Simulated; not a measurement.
input.yaml

```yaml
crystal:
  lattice:
    - [-1.5436774558, 1.5436774558, 1.5436774558]
    - [1.5436774558, -1.5436774558, 1.5436774558]
    - [1.5436774558, 1.5436774558, -1.5436774558]
  atoms:
    - { symbol: Re, position: [0.0, 0.0, 0.0] }
hamiltonian:
  xc: r2scan
  pseudopotentials:
    kind: paw
    paw:
      Re: "pseudopotentials/Re.paw"
basis:
  ecutwfc: 500
  fft_grid_basis: typed
kpoints:
  mp_grid: { grid: [14, 14, 14], shift: [0, 0, 0] }
magnetization:
  spin_polarized: false
scf:
  occupations: { method: fermi_dirac, width: 0.1 }
relax:
  max_steps: 60
  f_tol: 0.01
  cell: {}
```

Terminal output

```
Engine: dft, x86_64-unknown-linux-gnu
Pseudopotentials: kind: paw
Pseudopotential: Re, paw, valence charge 15, recommended cutoff 500 eV (meta_gga) 
Functional definition: r2SCAN
  parameter k0 = 0.174
  parameter k1 = 0.065
  parameter a1 = 4.9479
  exchange = r2scan_x(k0 = k0, k1 = k1, a1 = a1)
  correlation = r2scan_c
Crystal: 1 atoms, lattice volume = 14.714 Å³
Basis set: ecut = 500 eV, 369 PW (Γ), exchange–correlation on 80×80×80 points (64 copies of the dense FFT grid, shifted against one another)
Bands: 12, of which v1, the nominal top of the filled ones, is band 8 counted from 1 (7 counted from 0)
Symmetry: 48 space group operations
Space group: Im-3m (ITA 229), of the structure as read, at distance tolerance 2.5e-5 Å
k-points: 104 of 2744
Non-local potential: Re, projectors of the file, l = 0: 3, l = 1: 2, l = 2: 2, l = 3: 1
PAW form: soft (Blöchl's): semilocal exchange-correlation on the pseudo side does not see the compensation charge
PAW frozen core: Re, regenerated for the run's functional (the file was generated under x = pbe(κ = 0.804, μ = 0.2195149727645171), c = pbe(β = 0.06672455060314922))
PAW one-centre angular grid: Re, 590 points (default); XC on 160 Gauss nodes
Initial density: superposition of atomic densities (neutral atoms: chi_scale 0, normalization atom), corrected by the library's trained network
Initial wavefunctions: pseudopotential atomic-orbital guess
Functional: x = r2scan, c = r2scan; τ floored in thin density (d = 2e-4 eV/Å³)
SCF iter   1: F=—  HF=-10880.539693 eV  |F-HF|=—  |Δ(HF+E_count)|=         —  Δρ=6.00e-3  dr2=1.34e-3  dr2_τ=8.86e-2  ethr=1.77e-3  ⟨swp⟩=5.0  Hψ=7505  notcnv=0
SCF iter   2: F=—  HF=-10880.555730 eV  |F-HF|=—  |Δ(HF+E_count)|=   1.60e-2  Δρ=3.25e-3  dr2=3.51e-4  dr2_τ=1.67e-4  ethr=8.92e-6  ⟨swp⟩=2.0  Hψ=2869  notcnv=0
SCF iter   3: F=—  HF=-10880.556229 eV  |F-HF|=—  |Δ(HF+E_count)|=   4.99e-4  Δρ=5.46e-4  dr2=1.09e-5  dr2_τ=1.48e-5  ethr=2.34e-6  ⟨swp⟩=2.0  Hψ=1603  notcnv=0
SCF iter   4: F=—  HF=-10880.556243 eV  |F-HF|=—  |Δ(HF+E_count)|=   1.38e-5  Δρ=7.81e-5  dr2=2.17e-7  dr2_τ=2.19e-7  ethr=7.30e-8  ⟨swp⟩=2.3  Hψ=1964  notcnv=0
iter 5 did not close the SCF: its close was put off for the readings that it lacked (scf_convergence_deferred on its scf_iter line)
SCF iter   5: F=-10880.556243 eV  HF=-10880.556243 eV  |F-HF|=1.83e-8  |Δ(HF+E_count)|=   4.52e-8  Δρ=1.53e-5  dr2=7.27e-9  dr2_τ=4.91e-9  ethr=1.45e-9  ⟨swp⟩=2.1  Hψ=2079  notcnv=0
SCF iter   6: F=-10880.556243 eV  HF=-10880.556243 eV  |F-HF|=2.33e-10  |Δ(HF+E_count)|=   2.03e-8  Δρ=1.79e-6  dr2=1.24e-10  dr2_τ=4.19e-11  ethr=4.85e-11  ⟨swp⟩=1.8  Hψ=4067  notcnv=0
...
SCF iter   2: F=-10880.557385 eV  HF=-10880.557385 eV  |F-HF|=4.49e-9  |Δ(HF+E_count)|=   1.82e-6  Δρ=7.59e-6  dr2=2.46e-9  dr2_τ=1.05e-9  ethr=7.16e-12  ⟨swp⟩=2.0  Hψ=4789  notcnv=0
SCF 4 converged in 2 iterations: F = -10880.557385 eV  dr2 = 2.46e-9
relax step   4: F+E_penalty+E_count = -10880.55738528 eV  Δ(F+E_penalty+E_count) = -2.235e-6 eV  max|allowed force component| = 0.000e0 eV/Å  Δτ_max = 0.0000 Å  P = +0.002 GPa  Ω = 14.834 Å³  energy of the carried Pulay correction = -2.853e-5 eV  (2 SCF iters, dr2 threshold 2.60e-8 eV, accepted)
Initial wavefunctions: pseudopotential atomic-orbital guess (no wavefunctions were taken with the density)
iter 1 solved again at ethr=1.20e-8 eV; its pass at ethr=3.10e-3 eV (dr2=1.80e-6 eV) is discarded
SCF iter   1: F=—  HF=-10880.557413 eV  |F-HF|=—  |Δ(HF+E_count)|=         —  Δρ=2.15e-5  dr2=8.82e-9  dr2_τ=5.61e-8  ethr=1.20e-8  ⟨swp⟩=3.1  Hψ=10769  notcnv=0
SCF iter   2: F=—  HF=-10880.557413 eV  |F-HF|=—  |Δ(HF+E_count)|=   5.83e-9  Δρ=1.07e-5  dr2=2.27e-9  dr2_τ=2.26e-9  ethr=5.88e-11  ⟨swp⟩=2.0  Hψ=1632  notcnv=0
SCF iter   3: F=—  HF=-10880.557413 eV  |F-HF|=—  |Δ(HF+E_count)|=   1.94e-9  Δρ=6.76e-7  dr2=4.89e-11  dr2_τ=4.79e-12  ethr=1.51e-11  ⟨swp⟩=2.1  Hψ=1990  notcnv=0
SCF iter   4: F=-10880.557413 eV  HF=-10880.557413 eV  |F-HF|=3.64e-12  |Δ(HF+E_count)|=    0.00e0  Δρ=2.39e-7  dr2=2.62e-12  dr2_τ=2.30e-12  ethr=1.00e-12  ⟨swp⟩=5.5  Hψ=4553  notcnv=0
SCF 5 converged in 4 iterations: F = -10880.557413 eV  dr2 = 2.62e-12
relax step   5: F+E_penalty+E_count = -10880.55741311 eV  Δ(F+E_penalty+E_count) = -2.784e-5 eV  max|allowed force component| = 0.000e0 eV/Å  Δτ_max = 0.0000 Å  P = +0.004 GPa  Ω = 14.834 Å³  stress off target by 3.84e-3 GPa  SCF on the basis re-selected at this cell (its energy is not comparable with the rows above)  (4 SCF iters)
basis re-selected at this cell: Δ(F+E_penalty+E_count) = -2.784e-5 eV, ΔP = +0.002 GPa vs the last step (what re-selecting the basis moved, of the pressure what is left beyond the Pulay correction that the steps carried, after the strain that the cell walked since its last selection, with what the two solves' SCF thresholds leave and, on support functions, any second-order correction that the steps lacked; it is no measure of the basis error at this ecutwfc). This SCF's stress stands 3.84e-3 GPa from its target on what of the cell is left free (relax.cell.stress_tol is 5.00e-2 GPa) and its largest allowed force component is 0.00e0 eV/Å (relax.f_tol is 1.00e-2 eV/Å): within both
SCF converged after 4 iterations
Free energy (F): -10880.557413 eV
Harris-Foulkes:  -10880.557413 eV  (|F-HF|=3.64e-12)
Internal energy: -10880.523502 eV  (E = F + TS)
E sigma→0 (E₀):  -10880.540458 eV
Entropy (-TS):   -0.033911 eV (-33.911 meV/atom)
Fermi energy:    24.609933 eV
--- Per-component energies (eV) ---
  E_band       = -90.306665
  E_kinetic    = 541.526576
  E_local      = -764.659683  (includes V_loc(G=0)·N_el)
  E_nonlocal   = 49.438863
  E_hartree    = 274.045166
  E_xc         = -386.862528
  E_vxc        = -340.509371  (∫ρ·V_xc dr)
  E_paw        = -8689.188823  (= ΣΔE_a)
  E_vpaw       = -141.898652  (= ΣTr[D̂ρ^β])
  E_aug_tail   = -0.000036  (compensation charges beyond the density's cutoff)
  E_vtau       = 17.705313  (kinetic-family band-sum trace: ∫τ·v_τ [+ j·A + Jᵃ·Aᵃ] dr)
  E_ewald      = -1904.352169
  E_core_change = -0.470871  (= ΣΔE_core)
  E_smearing   = -0.033911  (= −TS)
  E_closure    = 0.000000  (closes the sum)
  Σ components = -10880.557413   (vs F -10880.557413, Δ=0.00e0)
--- Forces (eV/Å), atoms counted from 1 ---
  atom   1  Re     0.00000000    -0.00000000     0.00000000
  max |Σ_I F_I| component: 7.40e-32 eV/Å
--- Stress (GPa, compression-positive) ---
        0.003841      -0.000000       0.000000
        0.000000       0.003841       0.000000
        0.000000       0.000000       0.003841
  P = ⅓ Tr σ = 0.0038 GPa (0.038 kbar)
--- Relaxed structure (4 steps of the walk, 3 accepted, 1 SCFs on fresh bases) ---
  F+E_penalty+E_count = -10880.55741311 eV   max|allowed force component| = 0.000e0 eV/Å   (the final SCF, on the basis selected at the relaxed cell)
  cell:  # Å, volume = 14.8344 Å³
    - [-1.5478788900500982, 1.5478788900500982, 1.5478788900500982]
    - [1.5478788900500982, -1.5478788900500982, 1.5478788900500982]
    - [1.5478788900500982, 1.5478788900500982, -1.5478788900500982]
  atoms:
    - { symbol: Re, position: [0.0, 0.0, 0.0] }
```

Launched by

```sh
dft run input.yaml --threads 1 --pin off --max-ram 3584MiB --backend cpu --events-out ev --progress --plain --runs-dir out
```

On 1 thread of Intel(R) Xeon(R) Platinum 8259CL CPU @ 2.50GHz (Skylake/Cascade Lake) (shared host) this took about 19 s of wall time and 19 s of CPU time.
